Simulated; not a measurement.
# HfTe2: a single-point run

Aim: a sound single-point run of HfTe2. The structure is shown as the input types it. The cell is built on a prototype (1T monolayer) and needn't be the phase found in nature.

Method: density functional or hybrid calculation with the settings of its input, plane waves (as first typed).

3 further runs of the same task are left out: 3 that didn't finish.

**1. The structure to begin with**

The structure is trigonal, space group P-3m1 (No. 164). Conventional cell: a = 4.029 Å, b = 4.029 Å, c = 31.352 Å, α = 90.00°, β = 90.00°, γ = 120.00°. Hf (site symmetry -3m) has 6 Te at 2.90 Å as nearest neighbours. Around Te (site symmetry 3m) lie 3 Hf at 2.90 Å.

As a file:

```cif
data_structure
_symmetry_space_group_name_H-M 'P 1'
_symmetry_Int_Tables_number 1
_cell_length_a 4.0292
_cell_length_b 4.0292
_cell_length_c 31.3519
_cell_angle_alpha 90.000
_cell_angle_beta 90.000
_cell_angle_gamma 120.000
_cell_volume 440.79
loop_
_atom_site_label
_atom_site_type_symbol
_atom_site_fract_x
_atom_site_fract_y
_atom_site_fract_z
_atom_site_occupancy
Hf1 Hf 0.00000 0.00000 0.28706 1
Te1 Te 0.33333 0.66667 0.34205 1
Te2 Te 0.66667 0.33333 0.23208 1
```

**2. Input and run**

Input file input.yaml:

```yaml
crystal:
  lattice:
    - [4.0291920155, 0.0, 0.0]
    - [-2.0145960078, 3.4893826421, 0.0]
    - [0.0, 0.0, 31.3519144792]
  atoms:
    - { symbol: Hf, position: [0.0, 0.0, 0.2870638093] }
    - { symbol: Te, position: [0.3333333333, 0.6666666667, 0.3420470742] }
    - { symbol: Te, position: [0.6666666667, 0.3333333333, 0.2320805445] }
  periodic: [true, true, false]
kpoints:
  mp_grid: { grid: [6, 6, 1] }
hamiltonian:
  xc: pbe
scf:
  occupations: { method: fermi_dirac, width: 0.02 }
  n_extra_bands: 4
  max_iter: 91
output:
  forces: true
  stress: true
  eigenvalues: true
basis:
  ecutrho_ratio: 1
```

Command:

```bash
> dft run input.yaml --threads 4 --pin off --max-ram 4608MiB --backend cpu --events-out ev --progress --plain --runs-dir out
```

Q: Will this input give a usable result? If not, why, and what should change?

This run ends as converged, with warnings (cutoff below recommended). Its log warns: «basis.ecutrho_ratio = 1 (ecutrho = 420 eV) is below the records' recommended 1680 eV»

The suspect setting: basis.ecutrho_ratio is 1. The density grid can't hold the products of the orbitals.

Run again and compare: delete basis.ecutrho_ratio (the default then holds).

Time and hardware: of two timed runs behind this (inputs of 3 atoms), the shorter took 4.2 s of wall time and the longer 5.6 s, on 4 threads of Arm Neoverse N1 (where recorded). Among them: PBE single point, 5.6 s. Some hosts were shared with other jobs. The program was a development build.
